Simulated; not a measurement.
KF, KBr, KI: one prototype (h-MgO type), with F, Br, I on the same site. Each was relaxed with r2SCAN, and the gaps are read on those cells (d direct, i indirect). Simulated, non-magnetic, generated structures, which need not be known phases.

Problem. Order them by the r2SCAN gap, smallest first (an overlap counts as negative).
A. KI
B. KF
C. KBr

Solution. A (4.35 eV), C (4.76 eV), B (5.96 eV).

Problem. And by the lattice length a, shortest first.
A. KBr
B. KF
C. KI

Solution. B (4.485 Å), A (5.618 Å), C (6.039 Å).

Problem. And by the mean ε∞ (r2SCAN), smallest first.
A. KBr
B. KI
C. KF

Solution. C (1.8), A (2.1), B (2.3).

No spin-orbit coupling is included; it can move band edges with weight on the heavy atoms by tenths of an eV.

Run times: 18 timed runs behind this (inputs of 4 atoms) needed 6.5 s to 4 min of wall time each (median 26 s), on 2 threads of Intel Xeon at 2.7 GHz (where recorded). Some hosts were shared with other jobs. The program was a development build.
